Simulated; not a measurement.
# Relaxing GeS in the rocksalt type

First guess:

```
CELL_PARAMETERS angstrom
0.00000 2.26624 2.26624
2.26624 0.00000 2.26624
2.26624 2.26624 0.00000
ATOMIC_POSITIONS crystal
Ge 0.00000 0.00000 0.00000
S 0.50000 0.50000 0.50000
```

All numbers below come from an electronic-structure code, DFT, PBE, PAW with the program's default frozen-core files, scalar-relativistic.

Cell and atoms relax within the symmetry of the start on a 14×14×14 k mesh with 0.05 eV Fermi–Dirac smearing.

The start is built from a prototype, known or not as a phase of this compound; the cutoff is 420 eV.

Task: What is the pressure of the first guess?

Result: 92.4 GPa.

Task: What does it relax to?

Result: a = 5.436 Å, b = 5.436 Å, c = 5.436 Å, α = 90.00°, β = 90.00°, γ = 90.00° (conventional cell), 20.08 Å³ per atom:
```xyz
2
Lattice="0.0000 2.7180 2.7180 2.7180 0.0000 2.7180 2.7180 2.7180 0.0000" Properties=species:S:1:pos:R:3 pbc="T T T"
Ge    0.0000    0.0000    0.0000
S     2.7180    2.7180    2.7180
```

Task: How much energy does the relaxation release?

Result: 1603 meV/atom.

Cost: the run behind this (2 atoms in its input) needed 26 s of wall time on one thread (processor not recorded). The program was a development build.
